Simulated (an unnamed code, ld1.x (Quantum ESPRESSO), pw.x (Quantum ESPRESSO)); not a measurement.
# bismuth (Bi): does the TM potential hold in the solid?

ld1.x (Quantum ESPRESSO) 7.5 input, shortened:

```
&input
   title='Bi', zed=83., rel=1, dft='PW', iswitch=3,
   config='[Xe] 4f14 5d10 6s2 6p3 6d-2'
 /
 &inputp
   pseudotype=2, tm=.true., lloc=0,
   nlcc=.true., rcore=1.55
 /
3
6P  2  1   3.00   0.00  1.90  1.90  0.0
6D  3  2  -2.00   0.25  1.55  1.55  0.0
6S  1  0   2.00   0.00  1.95  1.95  0.0
 &test
   configts(1)='6s2 6p3'
 /
```

Atomic tests: cutoffs needed: 30 Ry and 55 Ry (the cutoffs (Ry, on a coarse ladder) from which the occupation-weighted sum of valence levels, in a spherical-Bessel basis at the reference potential, stays within 10 and 1 mRy of its value at 400 Ry); ghost test: no extra level below or beside the all-electron valence levels (p, d, s, f tested) (spherical-Bessel basis up to 400 Ry, 20 bohr box); largest excitation error: -864 meV (all-electron minus pseudo) for 6s1 6p0, out of 7 test configurations.

Crystal test: bcc Bi in pw.x 7.5, no spin, 12³ k-points, Fermi–Dirac smearing 0.01 Ry, cutoffs 70/280 Ry. The reference is all-electron LAPW (unnamed code) with the same functional, mesh and smearing; V0 and B0 come from Birch–Murnaghan fits to the pressures at five volumes. Errors are pseudo minus all-electron; Δ is the rms difference of the E(V) curves that follow from these fits, minima aligned, over ±6 % about the mean V0. Mesh and smearing are coarse, so the numbers serve the comparison and aren't converged zero-temperature values; the lattice is a test structure that the element need not adopt.

All-electron: a0 = 3.882 Å (V0 = 29.25 Å³/atom), B0 = 63.8 GPa.

Q: How far does the potential miss the all-electron equation of state?

A: mean pressure error (GPa): -17.19. The pressure does not cross zero within the volumes sampled, so no fit is given. This is a poor potential for the solid. The pseudo pressure rises with volume over part of the range, a mechanical instability.

```
V (Å³/atom)  P all-electron (GPa)  P pseudo (GPa)
     27.907                  3.37          -17.08
     28.642                  1.42          -17.19
     29.376                 -0.26          -17.26
     30.110                 -1.72          -17.29
     30.845                 -2.97          -17.27
```

Q: At the middle volume, how do free energy and pressure move when the wave cutoff is lowered (ecutrho kept at four times it)?

A:

```json
{"cutoff (Ry)": "32", "shift of F (meV/atom)": "+54.1", "shift of P (GPa)": "-0.98"}
{"cutoff (Ry)": "42", "shift of F (meV/atom)": "+34.8", "shift of P (GPa)": "-0.18"}
{"cutoff (Ry)": "56", "shift of F (meV/atom)": "+3.5", "shift of P (GPa)": "-0.13"}
```

The run at the middle volume (72 k-points, 6 iterations) took about 16 s on one core of a shared host (Neoverse-V1, 32 threads, 247 GiB, load 18).
